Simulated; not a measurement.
**Settings compared: HfSi**

Launch command:

```bash
dft run input.yaml --threads 1 --pin off --max-ram 2560MiB --backend cpu --events-out ev --progress --plain --runs-dir out
```

The input file (plane waves):

```yaml
crystal:
  lattice:
    - [-0.00200985, 2.54953713, 2.5511247]
    - [2.54969648, -0.0012081, 2.55032295]
    - [2.55015363, 2.54919253, -0.00166525]
  atoms:
    - { symbol: Hf, position: [0.994499, 0.991578, 0.970203] }
    - { symbol: Si, position: [0.518023, 0.502456, 0.546761] }
kpoints:
  mp_grid: { grid: [6, 6, 6], shift: [0.5, 0.5, 0.5] }
magnetization:
  spin_polarized: false
scf:
  occupations: { method: fermi_dirac }
hamiltonian:
  pseudopotentials: { kind: paw }
  xc: pbesol
basis:
  ecutwfc: 420
output:
  forces: true
  stress: true
  eigenvalues: true
```

Origin of the cell: a known structure type with other elements, at an estimated volume, so it need not be a known compound.

The smearing width isn't typed, so it takes its default of 0.1 eV.

Output of this run (shortened):

```
Pseudopotentials: kind: paw
Pseudopotential: Hf, paw, valence charge 26, recommended cutoff 420 eV (normal), Hf.paw
Pseudopotential: Si, paw, valence charge 4, recommended cutoff 420 eV (normal), Si.paw
Functional definition: PBEsol
  exchange = pbesol_x
  correlation = pbesol_c
Crystal: 2 atoms, lattice volume = 33.195 Å³
Basis set: ecut = 420 eV, 645 PW (Γ), exchange–correlation on 50×50×50 points (8 copies of the dense FFT grid, shifted against one another)
Bands: 19, of which v1, the nominal top of the filled ones, is band 15 counted from 1 (14 counted from 0)
Symmetry: 1 space group operations
Space group: P1 (ITA 1), of the structure as read, at distance tolerance 3.2e-5 Å
k-points: 108 of 216 (time reversal used)
[… 4 lines left out …]
Initial density: superposition of atomic densities (neutral atoms: chi_scale 0, normalization atom), corrected by the library's trained network
Functional: x = pbesol(κ = 0.804, μ = 0.123457), c = pbesol(β = 0.046)
SCF iter   1: F=—  HF=-16219.649410 eV  Δρ=3.35e-3  dr2=2.62e-3
SCF iter   2: F=—  HF=-16219.649488 eV  Δρ=1.79e-3  dr2=8.34e-4
SCF iter   3: F=—  HF=-16219.649302 eV  Δρ=9.16e-4  dr2=2.32e-4
SCF iter   4: F=—  HF=-16219.649197 eV  Δρ=2.08e-4  dr2=1.58e-5
SCF iter   5: F=—  HF=-16219.649198 eV  Δρ=4.70e-5  dr2=1.00e-6
SCF iter   6: F=—  HF=-16219.649197 eV  Δρ=1.36e-5  dr2=5.78e-8
SCF iter   7: F=-16219.649197 eV  HF=-16219.649197 eV  Δρ=5.04e-6  dr2=8.62e-9
SCF 1 converged in 7 iterations: F = -16219.649197 eV  dr2 = 8.62e-9
SCF converged after 7 iterations
Free energy (F): -16219.649197 eV
Harris-Foulkes:  -16219.649197 eV  (|F-HF|=8.16e-9)
Internal energy: -16219.637180 eV  (E = F + TS)
E sigma→0 (E₀):  -16219.643189 eV
Entropy (-TS):   -0.012017 eV (-6.009 meV/atom)
Fermi energy:    17.554404 eV
--- Per-component energies (eV) ---
  E_band       = 29.148278
  E_kinetic    = 474.669566
  E_local      = -5739.114191  (includes V_loc(G=0)·N_el)
  E_nonlocal   = -1209.388665
  E_hartree    = 2703.445439
  E_xc         = -356.735979
  E_vxc        = -318.464170  (∫ρ·V_xc dr)
  E_paw        = -7307.619587  (= ΣΔE_a)
  E_vpaw       = 1414.554440  (= ΣTr[D̂ρ^β])
  E_aug_tail   = 0.000006  (compensation charges beyond the density's cutoff)
  E_ewald      = -4786.176421
  E_core_change = 1.282652  (= ΣΔE_core)
  E_smearing   = -0.012017  (= −TS)
  Σ components = -16219.649197   (vs F -16219.649197, Δ=0.00e0)
--- Forces (eV/Å), atoms counted from 1 ---
  atom   1  Hf     3.128582     3.847123     0.954511
  atom   2  Si    -3.128589    -3.847131    -0.954511
  max |Σ_I F_I| component: 8.53e-6 eV/Å
--- Stress (GPa, compression-positive) ---
       28.425937      -9.232255      -3.256695
       -9.232255      33.146287      -3.753883
       -3.256695      -3.753883      16.448538
  P = ⅓ Tr σ = 26.0069 GPa (260.069 kbar)
```

The same input was run again with these changes:

1. `magnetization` { spin_polarized: false } → { spin_polarized: true } (starts: ferro); typed moments: Hf1 3, Si2 3
2. `scf.occupations.method` fermi_dirac → gaussian; `scf.occupations.width` default → 0.2; `hamiltonian.hubbard` default → { sites: [{ species: Hf, l: d, u_eff: 3.0 }], double_counting: amf }
3. `kpoints.mp_grid.grid` [6, 6, 6] → [4, 4, 4]; `scf.initial_density.chi_scale` default → 0.3; `hamiltonian.dispersion` default → d3bj

| run | end | SCF iterations | P (GPa) | max force component (eV/Å) | moment (μB) | ΔE(σ→0) (meV/atom) |
| --- | --- | --- | --- | --- | --- | --- |
| base | converged | 7 | 26.01 | 3.847 | – | 0 |
| 1 | converged | 10 | 26.01 | 3.847 | 0.00 | 0.00 |
| 2 | converged | 8 | 26.43 | 3.828 | – | – |
| 3 | converged | 8 | 21.25 | 3.767 | – | – |

Energies are compared only where functional, datasets, charge and starting cell are the same.

Not properties of the system: run 2 (too coarse or loose: `scf.occupations.width` = 0.2), run 3 (too coarse or loose: `kpoints.mp_grid.grid` = [4, 4, 4]).

Caveats of the base run: no moments, though an odd count or open d shells may carry them; no spin-orbit coupling, though heavy elements are present; the given cell is far from equilibrium, with atoms too close or a volume far off; the k mesh is coarse if the cell is a metal.

Run 1: a starting moment was lost; typed moments were cut to what the open shells hold.
Run 2: wide smearing.

Time of the base run: 7.2 s on 1 thread of Arm Neoverse V1, with other jobs on the host, peak memory 0.35 GiB, from the program's own first density.
